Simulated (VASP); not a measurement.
Input of a VASP 6.6.1 run:

INCAR

```
PREC     = Normal         # precision mode
ENCUT    = 520            # plane-wave cutoff, eV
EDIFF    = 1E-4           # SCF threshold, eV
ISMEAR   = 0              # smearing method
SIGMA    = 0.15           # smearing width, eV
LREAL    = False          # projectors in reciprocal space
LASPH    = True           # aspherical terms in the spheres
NELM     = 60             # most SCF steps
ALGO     = Fast           # electronic algorithm
ISIF     = 3              # what is computed and relaxed
LWAVE    = False          # write WAVECAR
LCHARG   = False          # write CHGCAR
GGA      = PE             # functional
IBRION   = 2              # ionic algorithm
NSW      = 24             # ionic steps
EDIFFG   = -0.08          # ionic threshold
KPAR     = 2
```

The input KPOINTS:

```
Automatic mesh
0
Gamma
  5 5 2
```

The input POSCAR:

```
HfSiO4
1.0
    3.0801097500      0.0000000000      0.0000000000
   -1.5400548800      2.6674532900      0.0000000000
    0.0000000000      0.0000000000      7.7856472800
Hf Si O
1 1 4
Direct
    0.0000000000      0.0000000000      0.0000000000
    0.3333333300      0.6666666700      0.5000000000
    0.3333333300      0.6666666700      0.2045910100
    0.0000000000      0.0000000000      0.2962040000
    0.0000000000      0.0000000000      0.7037960000
    0.3333333300      0.6666666700      0.7954089900
```

Potentials or basis: VASP PAW PBE potentials, release 64 (Hf_pv, Si, O).

Launch:

```bash
$ cat potpaw_PBE.64/Hf_pv/POTCAR potpaw_PBE.64/Si/POTCAR potpaw_PBE.64/O/POTCAR > POTCAR
$ mpirun -np 2 vasp_std > vasp.out
```

Q: Estimate the band gap on the k mesh.

A: 0.67 eV, direct.

Q: What does it give for the relaxed volume?

A: 11.49 Å³/atom.

Q: Estimate the space group after relaxing (to 0.05 Å).

A: P-6m2 (No. 187).

Stress tensor (GPa, compression positive):
```
0.25 0.00 0.00
0.00 0.25 0.00
0.00 0.00 0.49
```

Caveat: the k mesh is coarse (spacing up to 0.47 Å⁻¹), so the values aren't converged; spin-orbit coupling is left out, which moves the levels of the heavy elements; an odd mesh through Γ misses points on the zone boundary, where band edges often lie.

The PBE cell relaxation behind this (6 atoms in its input) needed 99 s of wall time on 2 MPI ranks of Intel Xeon Platinum 8488C (Sapphire Rapids). The host was shared, so the time is rough.
